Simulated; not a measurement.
Rb2ICl, ordered on the rocksalt lattice (R-3m) with 4 atoms a cell, relaxed with r2SCAN: 7 runs, each a construction of maximally localised Wannier functions. The symmetry is R-3m (No. 166, trigonal); a = 4.929 Å, c = 24.405 Å in the conventional setting, 42.79 Å³ an atom. Around Cl lie 6 Rb at 3.37 Å; around I lie 6 Rb at 3.64 Å; around Rb lie 3 Cl at 3.37 Å and 3 I at 3.64 Å. All values are calculated for a non-magnetic cell, which may be hypothetical.

```yaml
crystal:
  lattice:
    - [2.46441, 1.42283, 8.13513]
    - [-2.46441, 1.42283, 8.13513]
    - [0.00000, -2.84566, 8.13513]
  atoms:
    - { symbol: Cl, position: [0.00000, 0.00000, 0.00000] }
    - { symbol: I, position: [0.50000, 0.50000, 0.50000] }
    - { symbol: Rb, position: [0.25967, 0.25967, 0.25967] }
    - { symbol: Rb, position: [0.74033, 0.74033, 0.74033] }
```

Windows count from the top of the filled bands; a dash means that no such window was set (without an outer window there is no disentanglement). Rows marked drawn have settings drawn at random (some not listed).

```json
{"functional": "PBE", "SCF mesh": "6×6×6", "trial orbitals": "Cl s, Cl p, I s, I p", "functions": "8", "mesh": "4×4×4", "window (eV)": "–", "frozen (eV)": "–", "settings": "chosen", "Ω total (Å²)": "13.39", "Ω invariant (Å²)": "11.70", "largest spread (Å²)": "2.22", "least projectability": "0.84", "interpolation miss of the model's filled bands (eV, to the nearest computed level)": "0.010"}
{"functional": "PBE", "SCF mesh": "6×6×6", "trial orbitals": "Cl s, Cl p, I s, I p", "functions": "8", "mesh": "6×6×6", "window (eV)": "–", "frozen (eV)": "–", "settings": "chosen", "Ω total (Å²)": "13.85", "Ω invariant (Å²)": "12.17", "largest spread (Å²)": "2.29", "least projectability": "0.84", "interpolation miss of the model's filled bands (eV, to the nearest computed level)": "0.001"}
{"functional": "PBE", "SCF mesh": "6×6×6", "trial orbitals": "Cl p, I p", "functions": "6", "mesh": "4×4×4", "window (eV)": "–", "frozen (eV)": "–", "settings": "chosen", "Ω total (Å²)": "11.59", "Ω invariant (Å²)": "11.55", "largest spread (Å²)": "2.43", "least projectability": "0.98", "interpolation miss of the model's filled bands (eV, to the nearest computed level)": "0.007"}
{"functional": "r2SCAN", "SCF mesh": "6×6×6", "trial orbitals": "Cl s, Cl p, I s, I p", "functions": "8", "mesh": "4×4×4", "window (eV)": "–", "frozen (eV)": "–", "settings": "chosen", "Ω total (Å²)": "13.20", "Ω invariant (Å²)": "11.48", "largest spread (Å²)": "2.19", "least projectability": "0.84", "interpolation miss of the model's filled bands (eV, to the nearest computed level)": "0.010"}
{"functional": "r2SCAN", "SCF mesh": "6×6×6", "trial orbitals": "Cl p, I p", "functions": "6", "mesh": "4×4×4", "window (eV)": "–", "frozen (eV)": "–", "settings": "chosen", "Ω total (Å²)": "11.39", "Ω invariant (Å²)": "11.36", "largest spread (Å²)": "2.38", "least projectability": "0.98", "interpolation miss of the model's filled bands (eV, to the nearest computed level)": "0.006"}
{"functional": "HSE06", "SCF mesh": "4×4×4", "trial orbitals": "Cl s, Cl p, I s, I p", "functions": "8", "mesh": "4×4×4", "window (eV)": "–", "frozen (eV)": "–", "settings": "chosen", "Ω total (Å²)": "13.01", "Ω invariant (Å²)": "11.29", "largest spread (Å²)": "2.15", "least projectability": "0.85", "interpolation miss of the model's filled bands (eV, to the nearest computed level)": "–"}
{"functional": "PBE", "SCF mesh": "6×6×6", "trial orbitals": "Cl p, I p (loose tolerance)", "functions": "6", "mesh": "4×4×4", "window (eV)": "–", "frozen (eV)": "–", "settings": "drawn", "Ω total (Å²)": "11.60", "Ω invariant (Å²)": "11.55", "largest spread (Å²)": "2.43", "least projectability": "0.98", "interpolation miss of the model's filled bands (eV, to the nearest computed level)": "0.007"}
```

For Cl s, Cl p, I s, I p with PBE the spread goes 13.39 Å² (4×4×4), 13.85 Å² (6×6×6): finite differences on a coarse mesh understate it.

No spin-orbit coupling is included; it can move band edges with weight on the heavy atoms by tenths of an eV.

Time and hardware: 7 timed runs behind this (inputs of 4 atoms) took 9.8 s to 6.3 min of wall time each (median 15 s), on 4 threads of Arm Neoverse N1. Launch command: `dft run input.yaml --threads 4 --pin off --max-ram 3686MiB --backend cpu --events-out ev --progress --plain --runs-dir out`. The hosts were shared, and the program was a development build.
